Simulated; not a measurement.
Two free-standing sheets computed with an electronic-structure code: MoSi2As4 (MoSi2N4-type monolayer, relaxed with r2SCAN, a = 3.601 Å); ZnBr2 (2H monolayer, relaxed with r2SCAN, a = 3.652 Å). Levels count from the vacuum; they are Kohn-Sham or hybrid levels of free sheets, without interface dipoles, strain from stacking or quasiparticle shifts. Simulated, non-magnetic, generated structures, which need not be known phases.

```csv
level,MoSi2As4 valence top (eV),MoSi2As4 conduction bottom (eV),ZnBr2 valence top (eV),ZnBr2 conduction bottom (eV)
PBE,-4.84,-4.24,-6.73,-4.05
r2SCAN,-5.04,-4.37,-7.11,-3.84
HSE06,-5.15,-4.29,-7.52,-3.67
PBE0,-5.44,-4.01,-7.89,-3.35
```

Work out the band offsets of the pair with HSE06.
Valence offset: -5.15 − (-7.52) = 2.37 eV, with MoSi2As4 on top. Conduction offset: |-4.29 − (-3.67)| = 0.62 eV, with MoSi2As4 lower.

Which type of alignment is that, and where do carriers collect?
Type I: both edges of MoSi2As4 lie inside the gap of ZnBr2, so electrons and holes collect in MoSi2As4. All levels in the table give this type.

What is the lattice mismatch?
(3.652 − 3.601)/3.601 = +1.4 %, small enough for a commensurate stack with little strain.

Do the edges of ZnBr2 straddle the water redox levels at pH 0, −4.44 and −5.67 eV?
The conduction bottom, -3.67 eV, lies 0.77 eV above H⁺/H₂, and the valence top, -7.52 eV, 1.85 eV below O₂/H₂O: yes, before overpotentials and solvation.

The runs are scalar-relativistic, without spin-orbit coupling.

The meshes of the hybrids are coarse, so their gaps aren't converged to the digits shown.

For some runs the program warns that the potential is rough where the density is thin, which bears on empty states near the vacuum.

Wall times with 3 to 7 atoms in the input: PBE band structure (2 runs), 10 to 21 s each; r2SCAN single point (2 runs), 20 to 28 s each; PBE relaxation (2 runs), 50 to 77 s each; r2SCAN relaxation (2 runs), 58 to 92 s each; HSE06 single point (2 runs), 2.4 to 11 min each; PBE0 single point (2 runs), 2.4 to 11 min each. They ran on 4 threads of Arm Neoverse N1 or Arm Neoverse V2. The times give a sense of scale, and aren't a controlled comparison. The hosts were shared, and the program was a development build.
